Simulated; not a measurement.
## Relaxing niobium (diamond)

Theory: DFT, r2SCAN, plane waves (500 eV) with PAW, scalar-relativistic. The PAW files were generated under PBE, with cores re-solved for the functional.

k-point mesh 9×9×9, Fermi-Dirac smearing 0.1 eV, no spin polarisation. Cell and atoms relax.

Starting structure:

```
Nb
1.0
     0.00000    2.89513    2.89513
     2.89513    0.00000    2.89513
     2.89513    2.89513    0.00000
Nb
2
Direct
  0.12500 0.12500 0.12500
  0.87500 0.87500 0.87500
```

Problem. What cell does the relaxation end in?

Solution. Fd-3m with a = 5.861 Å; 25.16 Å³ per atom against 24.27 at the start (3.7 %).

Problem. How much energy does the relaxation gain?

Solution. 7.0 meV per atom.

Path of the relaxation (the plane waves are chosen anew near the end, which can shift the energy a little):

```csv
step,E − E(final) (meV/atom),V (Å³/atom),P (GPa),max force (eV/Å)
0,7.02,24.266,2.58,0.000
1,0.34,25.210,-0.13,0.000
2,0.31,25.163,-0.01,0.000
3,0.00,25.163,0.00,0.000
```

Timing: the r2SCAN relaxation behind this (2 atoms in its input) needed 32 s on one thread of Intel Xeon Platinum 8259CL (Skylake/Cascade Lake). The host was shared, so the time is rough. The program was a development build.
